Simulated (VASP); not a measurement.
# Ge, energy difference of two geometries: which settings are enough?

Ge, P6_3/mmc (no. 194), 4 atoms in the cell. R2SCAN, energy difference of two geometries; PAW potentials Ge_d (PBE set). VASP 6.6.1.

Wanted: energy difference within 0.125 meV/atom.

What the run is for: energy difference; Second geometry: volume scaled by 1.06.

The series start from Plane-wave cutoff (eV): 400; k-point mesh: 7 × 7 × 4; Precision mode (PREC): Accurate; Electronic threshold (eV): 1e-6; Aspherical gradient terms in the spheres (LASPH): yes; Electronic algorithm: ALGO=Normal. Each series keeps the choices made before it, and each single choice may use up half of a tolerance. Times cover all steps of a run.

## Plane-wave cutoff (eV)

| Plane-wave cutoff (eV) | Energy difference (meV/atom) |
|---|---|
| 250 | 10.17 |
| 310 | 14.99 |
| 360 | 15.58 |
| 400 | 15.45 |
| 460 | 15.40 |
| 540 | 15.34 |
| 650 (reference) | 15.23 |

Chosen: 650; the next looser run is off by more than half of the tolerance, so convergence isn't shown beyond this value.

## k-point mesh

| k-point mesh | Energy difference (meV/atom) |
|---|---|
| 2 × 2 × 1 | -32.40 |
| 3 × 3 × 2 | 2.89 |
| 4 × 4 × 2 | 10.61 |
| 5 × 5 × 3 | 13.85 |
| 7 × 7 × 4 | 15.23 |
| 8 × 8 × 4 | 15.39 |
| 10 × 10 × 6 | 15.54 |
| 13 × 13 × 7 (reference) | 15.57 |

Chosen: 10 × 10 × 6, the loosest value from which every tighter one stays within half of the tolerance.

## Precision mode (PREC)

| Precision mode (PREC) | Energy difference (meV/atom) |
|---|---|
| SingleN | 12.57 |
| Normal | 15.77 |
| Accurate (reference) | 15.54 |

Chosen: Accurate; the one before it in the list is off by more than half of the tolerance.

## Electronic threshold (eV)

| Electronic threshold (eV) | Energy difference (meV/atom) |
|---|---|
| 0.001 | 15.57 |
| 0.0001 | 15.74 |
| 1e-5 | 15.77 |
| 1e-6 | 15.54 |
| 1e-7 (reference) | 15.53 |

Chosen: 1e-6.

## Aspherical gradient terms in the spheres (LASPH)

| Aspherical gradient terms in the spheres (LASPH) | Energy difference (meV/atom) |
|---|---|
| yes | 15.54 |
| no | 14.73 |

Chosen: yes.

## Electronic algorithm

| Electronic algorithm | Energy difference (meV/atom) |
|---|---|
| ALGO=Normal | 15.54 |
| ALGO=Fast | 15.53 |
| ALGO=VeryFast | no result |
| ALGO=All ISEARCH=1 | 15.53 |
| ALGO=All ISEARCH=0 | 15.53 |
| ALGO=Damped TIME=0.4 | 15.53 |
| ALGO=Damped TIME=0.1 | 15.53 |

Chosen: ALGO=Normal.

## All choices together

| Input | Energy difference (meV/atom) |
|---|---|
| the program's defaults (naive) | 7.03 |
| chosen settings | 15.54 |
| reference settings throughout | 15.57 |

The chosen settings stay within the tolerance of the reference run, but the reference itself isn't shown to be converged in: Plane-wave cutoff (eV).

## The input

INCAR:
```
ALGO = Normal
EDIFF = 1E-6
EFERMI = MIDGAP
ENCUT = 650
GGA_COMPAT = F
ISIF = 2
ISMEAR = 0
KPAR = 4
LASPH = T
LCHARG = F
LMIXTAU = T
LREAL = F
LWAVE = F
METAGGA = R2SCAN
NELM = 120
PREC = Accurate
SIGMA = 0.03
```

KPOINTS:
```
Automatic mesh
0
Gamma
  10 10 6
  0 0 0
```

POSCAR.step1:
```
Ge
1.0
    3.9975858431      0.0000000000      0.0000000000
   -1.9987929216      3.4620108940      0.0000000000
    0.0000000000      0.0000000000      6.5993779500
Ge
4
Direct
    0.3333333333      0.6666666667      0.9370987500
    0.6666666667      0.3333333333      0.4370987500
    0.3333333333      0.6666666667      0.5629012500
    0.6666666667      0.3333333333      0.0629012500
```

POSCAR.step2:
```
Ge
1.0
    4.0759897844      0.0000000000      0.0000000000
   -2.0379948922      3.5299106989      0.0000000000
    0.0000000000      0.0000000000      6.7288103778
Ge
4
Direct
    0.3333333333      0.6666666667      0.9370987500
    0.6666666667      0.3333333333      0.4370987500
    0.3333333333      0.6666666667      0.5629012500
    0.6666666667      0.3333333333      0.0629012500
```

Commands (each step's output is kept before the next begins):
```
cat potpaw_PBE.64/Ge_d/POTCAR > POTCAR
cp POSCAR.step1 POSCAR
mpirun -np 4 vasp_std > vasp.out
cp POSCAR.step2 POSCAR
mpirun -np 4 vasp_std > vasp.out
```

The chosen input took VASP 6.6.1 294 s on 4 cores (Intel Xeon 6975P-C (Granite Rapids)), a shared host.

## An input that fails: mixing far too strong

VASP's message: ERROR FEXCP: supplied Exchange-correletion table is too small, maximal index : 5013.

Changes against the starting input:
```
- NELM = 120
+ NELM = 65
+ IMIX = 1
+ AMIX = 2.0
+ BMIX = 0.0001
```
